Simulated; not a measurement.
Al2InAs3, ordered on the zincblende lattice (P3m1) with 6 atoms a cell at its r2SCAN geometry, run in a PAW code at 3 levels of theory. No magnetic order and no zero-point or thermal motion; the cell was built from a prototype and may be hypothetical.

The PBE+SOC input:
```yaml
crystal:
  lattice:
    - [4.1133977664, 0.0, 0.0]
    - [-2.0566988832, 3.5623069616, 0.0]
    - [0.0, 0.0, 10.0908548357]
  atoms:
    - { symbol: Al, position: [0.0, 0.0, -0.0065240788] }
    - { symbol: Al, position: [0.6666666667, 0.3333333333, 0.6726063176] }
    - { symbol: In, position: [0.3333333333, 0.6666666667, 0.335183635] }
    - { symbol: As, position: [0.6666666667, 0.3333333333, 0.9167211397] }
    - { symbol: As, position: [0.3333333333, 0.6666666667, 0.5966478968] }
    - { symbol: As, position: [0.0, 0.0, 0.2353650899] }
kpoints:
  mp_grid: { grid: [12, 12, 4] }
  band_path:
    path:
      - [0.0, 0.0, 0.0]
      - [0.5, 0.0, 0.0]
      - [0.3333333333, 0.3333333333, 0.0]
      - [0.0, 0.0, 0.5]
      - [0.5, 0.0, 0.5]
      - [0.3333333333, 0.3333333333, 0.5]
    npoints: 1
hamiltonian:
  xc: pbe
scf:
  occupations: { method: fermi_dirac, width: 0.02 }
  n_extra_bands: 10
magnetization:
  noncollinear: true
  spin_orbit: true
output:
  forces: true
  stress: true
  eigenvalues: true
```

Main results, then, where recorded, the levels near the gap in eV from the Fermi energy (columns number the bands from 0), one row a point of the path (Γ, M, K, A, L, H):
```
Crystal: 6 atoms, lattice volume = 147.863 Å³
Symmetry: 6 space group operations + 6 with time reversal
Magnetic group: BNS 156.50 (UNI 1280)
```
```
Basis set: ecut = 420 eV, 2853 PW (Γ)
k-points: 69 of 576 (time reversal used)
SCF converged after 9 iterations
Free energy (F): -21245.827996 eV
Fermi energy:    7.512093 eV
--- Forces (eV/Å), atoms counted from 1 ---
  atom   1  Al      0.00000      0.00000    -0.03927
  atom   2  Al      0.00000      0.00000    -0.01652
  atom   3  In      0.00000      0.00000      0.04286
  atom   4  As      0.00000      0.00000      0.02590
  atom   5  As      0.00000      0.00000      0.03071
  atom   6  As      0.00000      0.00000    -0.04369
--- Stress (GPa, compression-positive) ---
        1.886922       0.000000       0.000000
        0.000000       1.886922       0.000000
        0.000000       0.000000       2.021129
  P = ⅓ Tr σ = 1.9317 GPa (19.317 kbar)
```
```tsv
band_58	band_59	band_60	band_61	band_62	band_63	band_64	band_65	band_66	band_67	band_68	band_69
-0.882	-0.882	-0.534	-0.534	-0.367	-0.367	0.363	0.363	0.975	0.975	1.382	1.382
-2.792	-2.792	-2.177	-2.177	-1.760	-1.760	0.705	0.705	1.404	1.404	1.857	1.857
-2.438	-2.413	-2.264	-2.224	-2.204	-2.187	1.478	1.488	1.847	1.881	1.881	1.913
-1.198	-1.198	-0.695	-0.695	-0.459	-0.459	0.905	0.905	1.335	1.335	1.623	1.623
-2.528	-2.528	-1.687	-1.687	-1.441	-1.441	0.879	0.879	1.050	1.050	1.664	1.664
-2.810	-2.798	-2.759	-2.726	-2.713	-2.688	2.720	2.733	2.979	3.004	3.279	3.279
```

PBE+SOC gives a direct gap of 0.73 eV at Γ.

r2SCAN. Against the first input these blocks differ (the band path and keys that only write files left aside):
```yaml
hamiltonian:
  xc: r2scan
scf:
  occupations: { method: fixed }
  n_extra_bands: 5
```
(magnetization left out)

```
Basis set: ecut = 500 eV, 3787 PW (Γ)
k-points: 69 of 576 (time reversal used)
SCF converged after 7 iterations
Free energy (F): -21289.517639 eV
Fermi energy:    6.826286 eV
--- Forces (eV/Å), atoms counted from 1 ---
  atom   1  Al      0.00000      0.00000    -0.00398
  atom   2  Al      0.00000      0.00000    -0.00102
  atom   3  In      0.00000      0.00000      0.00072
  atom   4  As      0.00000      0.00000      0.00145
  atom   5  As      0.00000      0.00000    -0.00347
  atom   6  As      0.00000      0.00000      0.00627
--- Stress (GPa, compression-positive) ---
       -0.030077       0.000000       0.000000
        0.000000      -0.030077       0.000000
        0.000000       0.000000       0.093683
  P = ⅓ Tr σ = 0.0112 GPa (0.112 kbar)
```
```tsv
band_29	band_30	band_31	band_32	band_33	band_34
-0.337	0.000	0.000	1.383	1.914	2.295
-2.350	-1.763	-1.317	1.504	2.223	2.744
-2.014	-1.811	-1.779	2.305	2.719	2.731
-0.840	-0.091	-0.091	1.839	2.302	2.543
-2.117	-1.186	-1.048	1.789	1.873	2.479
-2.394	-2.329	-2.276	3.570	3.868	4.091
```

r2SCAN gives a direct gap of 1.38 eV at Γ. The mean stress is close to zero (0.01 GPa).

Task: Another run on the same cell gave
```
Basis set: ecut = 420 eV, 2853 PW (Γ)
k-points: 14 of 72 (time reversal used)
hybrid outer 1: dexx = +2.957e-2 eV, tail = 1.46e-4 eV
hybrid outer 2: dexx = +5.049e-6 eV, tail = 9.37e-8 eV, Δε = 3.67e-3 eV, ΔF = 5.62e-3 eV/Å
hybrid outer 3: dexx = +6.974e-10 eV, tail = 4.03e-10 eV, Δε = 6.05e-5 eV, ΔF = 7.62e-5 eV/Å
hybrid SCF converged: 3 outer / 17 inner (+6 warm-up)
Free energy (F): -21251.682844 eV
Fermi energy:    6.304158 eV
--- Forces (eV/Å), atoms counted from 1 ---
  atom   1  Al      0.00000      0.00000    -0.01765
  atom   2  Al      0.00000      0.00000      0.01212
  atom   3  In      0.00000      0.00000    -0.01536
  atom   4  As      0.00000      0.00000      0.00228
  atom   5  As      0.00000      0.00000    -0.03757
  atom   6  As      0.00000      0.00000      0.05616
--- Stress (GPa, compression-positive) ---
       -0.036223       0.000000       0.000000
        0.000000      -0.036223       0.000000
        0.000000       0.000000      -0.057206
  P = ⅓ Tr σ = -0.0432 GPa (-0.432 kbar)
```
```tsv
band_29	band_30	band_31	band_32	band_33	band_34
-0.348	0.000	0.000	2.248	2.821	3.247
-2.521	-1.885	-1.426	2.417	3.186	3.714
-2.159	-1.955	-1.895	3.309	3.670	3.688
-0.888	-0.101	-0.101	2.745	3.228	3.521
-2.280	-1.262	-1.129	2.713	2.811	3.432
-2.572	-2.508	-2.432	4.702	4.883	5.124
```
Which level of theory and mesh gave it?

Result: It is PBE0, judged by the exchange loop and the size of the gap (a near hybrid could fit too), on 6×6×2; the blocks that differ from the first input, but for the band path:
```yaml
kpoints:
  mp_grid: { grid: [6, 6, 2] }
hamiltonian:
  xc: pbe0
scf:
  occupations: { method: fixed }
  n_extra_bands: 5
```
(magnetization left out)
The PBE0 gap is direct at Γ: 2.25 eV. The mean stress, 0.0 GPa, is small, and the program warns that its thresholds are loose for a hybrid's stress.

The hybrids run on coarser meshes, which limits their stresses and small splittings of levels.

Totals of different functionals, or with and without spin-orbit coupling, can't be compared.

Only the levels marked +SOC include spin-orbit coupling.

Timing: 6 timed runs behind this (inputs of 6 atoms) took 4.8 to 64 s of wall time each (median 7.9 s), on 4 threads of AMD EPYC 9B45 (Zen 5). Of these: PBE band structure, 4.8 s; PBE relaxation, 5.7 s; r2SCAN single point, 6.4 s; r2SCAN relaxation, 9.3 s; PBE0 single point, 64 s. Launch command: `dft run input.yaml --threads 4 --pin off --max-ram 6451MiB --backend cpu --events-out ev --progress --plain --runs-dir out`. This isn't a like-for-like benchmark. The hosts were shared, so the times are rough. The program was a development build.
